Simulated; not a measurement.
This TiW₃C₄ structure is the end of a relaxation. The cell was found from a structure generator's guess, not taken from experiment.

Theory: DFT PBE, scalar-relativistic, plane waves, PAW. Cutoff 420 eV, Γ-centred mesh, Gaussian smearing, no spin polarisation.

```xyz
8
Lattice="4.3600 0.0000 0.0000 0.0000 4.3600 0.0000 0.0000 0.0000 4.3600" Properties=species:S:1:pos:R:3 pbc="T T T"
Ti    0.0000    0.0000    0.0000
W     2.1800    0.0000    2.1800
W     2.1800    2.1800    0.0000
W     0.0000    2.1800    2.1800
C     0.0000    2.1800    0.0000
C     2.1800    2.1800    2.1800
C     0.0000    0.0000    2.1800
C     2.1800    0.0000    0.0000
```

Formation energies are uncorrected and refer to the elements' standard structures at the same level.

Question: What space group does it have?

Answer: Pm-3m (No. 221), with Ti and W ordered on rock salt sites. Conventional cell: a = 4.360 Å. Ti has 6 C at 2.18 Å and 12 W at 3.08 Å; around W lie 6 C at 2.18 Å, 4 Ti at 3.08 Å and 8 W at 3.08 Å; C on a site of symmetry 4/mmm is surrounded by 2 Ti at 2.18 Å and 4 W at 2.18 Å; around C on a site of symmetry m-3m lie 6 W at 2.18 Å.

Question: What is its formation energy per atom?

Answer: −0.08 eV/atom.

Question: Is it a metal?

Answer: Yes, bands cross the Fermi level on the 10×10×10 mesh.

The last run used a 10×10×10 mesh for its 8-atom cell and Gaussian smearing of 0.10 eV. These runs have no spin–orbit coupling, which can matter for W. The reference form of C is held partly by dispersion forces, which this level lacks. Symmetry constrained the relaxation, so the result can be a saddle point. Another cell of TiW3C4 relaxed alike but with spin, in P-6m2, lies 63 meV/atom lower, so this cell isn't the stable form at this level.

Wall times with 8 atoms in the input, where recorded: PBE single point (2 runs), 3.5 to 8.9 s each; PBE cell relaxation (3 runs), 20 s to 6 min each. They ran on one thread of Arm Neoverse V2. Launch command: `dft run input.yaml --threads 1 --pin off --max-ram 2560MiB --backend cpu --events-out ev --progress --plain --runs-dir out`. The times give a sense of scale, and aren't a controlled comparison. The hosts were shared, and the program was a development build.
